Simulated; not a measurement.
Theory: DFT PBE, scalar-relativistic, plane waves, PAW. Settings: cutoff 420 eV, Γ-centred meshes spaced at most about 0.3 Å⁻¹, and about 0.25 Å⁻¹ or finer for metals (2π included), Gaussian smearing. No spin polarisation in the final relaxations.

Each of these unrelaxed guesses is relaxed in cell and atoms within its symmetry. A guess keeps its type if space group and coordination stay and the shape of the cell changes little (axis ratios within about 15 %, angles within 6°); the volume may change.

1. Ga4SbAs3

```
Ga Sb As
1.0
     3.96195    0.00000    0.00000
     0.00000    3.96195    0.00000
     0.00000    0.00000   11.20610
Ga Sb As
4 1 3
Cartesian
  1.9810 0.0000 9.8053
  0.0000 1.9810 7.0038
  1.9810 0.0000 4.2023
  0.0000 1.9810 1.4008
  1.9810 1.9810 0.0000
  0.0000 0.0000 8.4046
  1.9810 1.9810 5.6030
  0.0000 0.0000 2.8015
```

2. Ti4N3O (collinear spin from parallel moments)

```
Ti N O
1.0
     3.24869    0.00000    0.00000
     0.00000    3.24869    0.00000
     0.00000    0.00000    9.18869
Ti N O
4 3 1
Direct
  0.00000 0.00000 0.00000
  0.50000 0.50000 0.25000
  0.00000 0.00000 0.50000
  0.50000 0.50000 0.75000
  0.00000 0.00000 0.25000
  0.00000 0.00000 0.75000
  0.50000 0.50000 0.00000
  0.50000 0.50000 0.50000
```

3. BeS4

```
Be S
1.0
     3.12246   -3.09437    0.00000
     3.12246    3.09437    0.00000
    -2.99365    0.00000    5.42809
Be S
1 4
Cartesian
  0.0000 0.0000 0.0000
  0.2270 0.0000 4.1757
  3.0243 0.0000 1.2524
  1.6256 1.6574 2.7140
  1.6256 -1.6574 2.7140
```

Task: Which guesses survive the relaxation?

Result: Guesses 1 and 2 keep their type.

```csv
guess,kept,start group,end group,V start (Å³/atom),V end,"b/a and c/a, end over start",nearest neighbours start,nearest neighbours end
1,yes,P-4m2,P-4m2,22.0,25.2,"1.00, 1.00","As 4, Ga 4, Sb 4","As 4, Ga 4, Sb 4"
2,yes,P4/mmm,P4/mmm,12.1,9.7,"1.00, 1.00","N 6, O 6, Ti 6","N 6, O 6, Ti 6"
3,no,C2/m,C2/m,21.0,21.9,"0.67, 0.86","Be 16, S 5","Be 2, S 1"
```

Neighbours count within 15 % of an atom's shortest distance; end groups are read at 0.02 Å (0.05 Å in metals).

No dispersion correction is applied, so the spacing and binding between layers, chains or molecules are poorly described (BeS4 C2/m). These runs have no spin–orbit coupling, which can matter for Sb. Cells relaxed within their symmetry can be saddle points.

Cost: 3 of the runs behind this (PBE cell relaxation; inputs of 5 to 8 atoms) took 1.9 to 4.5 min of wall time each, on one thread of various Arm Neoverse and Intel Xeon processors. Launch command: `dft run input.yaml --threads 1 --pin off --max-ram 2560MiB --backend cpu --events-out ev --progress --plain --runs-dir out`. The hosts were shared, so the times are rough. The program was a development build.
